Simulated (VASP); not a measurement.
The system is LaAs.

```
La As
1.0
     0.00000    3.40013    3.38041
     3.40013    0.00000    3.38041
     3.40013    3.40013    0.00000
La As
1 1
Cartesian
  0.0000 0.0000 0.0000
  1.7001 1.7001 1.6902
```

The cell was built by a generator and needn't be a form met in nature.

The cell isn't the ideal one: uniaxial_z strain -0.6%.

Base run:

* Program: VASP 6.6.1
* Functional: r2SCAN
* Potentials or basis: VASP PAW PBE potentials, release 64 (La, As)
* Cutoff: 520 eV
* k mesh: 6 × 6 × 6
* Occupations: gaussian, width 0.01 eV
* Spin: no spin polarisation

Its results: band gap on the k mesh 1.69 eV, direct; pressure 0.2 GPa.

The run is repeated on the same cell with these changes: functional from r2SCAN to HSE06; k mesh from 6 × 6 × 6 to 4 × 4 × 4. What comes out?

Band gap on the k mesh 1.99 eV, direct; pressure 0.0 GPa.

Several settings changed at once, so the effect can't be laid on one alone.

Caveats: the PAW data sets were made with another functional, which shifts forces and pressure a little; spin-orbit coupling is left out, which moves the levels of the heavy elements.

A k mesh can miss the band edges.

Wall times with 2 atoms in the input: r2SCAN single point, 3.7 min; HSE06 single point, 23 min. They ran on one MPI rank of AMD EPYC 7R13 (Zen 3). Launch command: `mpirun -np 1 vasp_std > vasp.out`. The times give a sense of scale, and aren't a controlled comparison. The hosts were shared with other jobs.
